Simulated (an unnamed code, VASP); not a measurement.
# RbBr in VASP and in the unnamed code

```
Rb Br
1.0
     3.80927    0.00000    0.00000
     0.00000    3.80927    0.00000
     0.00000    0.00000    3.80927
Rb Br
1 1
Cartesian
  0.0000 0.0000 0.0000
  1.9046 1.9046 1.9046
```

The cell was built by a generator and needn't be a form met in nature.

Alike in both runs: task single point; functional r2SCAN; k mesh 5 × 5 × 5; no spin polarisation.

|  | VASP | unnamed code |
| --- | --- | --- |
| version | VASP 6.6.1 | unnamed code |
| potentials or method | VASP PAW PBE potentials, release 64 (Rb_sv, Br) | PAW plane waves |
| plane-wave cutoff (eV) | 520 | 700 |
| occupations | tetrahedron | tetrahedron-uncorrected |
| valence electrons in the cell | 16 | 16 |

VASP gave:

| Property | Result |
| --- | --- |
| gap on the k mesh at the Fermi level (eV) | 5.77 |
| pressure (GPa) | 7.7 |

Problem. Which values does the unnamed code return?

Solution. gap on the k mesh at the Fermi level (eV): 5.78; pressure (GPa): 7.6.

The unnamed code warned: «band_table_not_solved_further».

Caveats: the PAW data sets were made with another functional, which shifts forces and pressure a little (VASP); an odd mesh through Γ misses points on the zone boundary, where band edges often lie. r2SCAN opens gaps a little over a GGA but as a rule still falls short of measured ones.
